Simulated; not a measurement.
Computed with DFT PBE, scalar-relativistic, plane waves, PAW. All cells share a 420 eV cutoff and Γ-centred k meshes spaced at most about 0.3 Å⁻¹ (about 0.25 or finer for metals, 2π included). No spin polarisation.

Temperature and zero-point effects are left out.

Problem. Which of these relaxed structures of Sn2Ge3 is the lowest in energy?
A.

Space group P6_3/mmc (No. 194). a = 4.006 Å, b = 4.006 Å, c = 17.778 Å, α = 90.00°, β = 90.00°, γ = 120.00°
```
atom  site  symmetry       x       y       z
  Sn    4f       3m. 0.3333  0.6667  0.3480
  Ge    4f       3m. 0.3333  0.6667  0.5353
  Ge    2d      -6m2  0.3333  0.6667  0.7500
```

B.

Space group P4/mmm (No. 123). a = 4.206 Å, b = 4.206 Å, c = 7.077 Å, α = 90.00°, β = 90.00°, γ = 90.00°
```csv
atom,site,symmetry,x,y,z
Sn,2e,mmm.,0.0000,0.5000,0.5000
Ge,2h,4mm,0.5000,0.5000,0.8228
Ge,1a,4/mmm,0.0000,0.0000,0.0000
```

C.

Space group P6/mmm (No. 191). a = 4.828 Å, b = 4.828 Å, c = 8.573 Å, α = 90.00°, β = 90.00°, γ = 120.00°
```
atom  site  symmetry       x       y       z
  Sn    2e       6mm  0.0000  0.0000  0.6886
  Ge    2c      -6m2  0.3333  0.6667  0.0000
  Ge    1a     6/mmm  0.0000  0.0000  0.0000
```

Solution. A. The next of these, B, lies 192 meV/atom higher. Counting Ge atoms around Sn (those within 1.25 times the shortest such distance or 1.15 times the sum of covalent radii; the shortest distance is added where it is long for a bond): A has Sn 7; B has Sn 4 from 3.1 Å; C has Sn 1. All come from invented guesses. The lowest form computed isn't among them: it has the tetradymite type, space group R-3m (No. 166), 23.7 Å³/atom and lies 46 meV/atom below the best shown. Even the lowest of the cells shown lies +0.21 eV/atom against the elements.

Cells relaxed within their symmetry can be saddle points. Some types were kept out of the candidates beforehand, so the set may lack a known form.
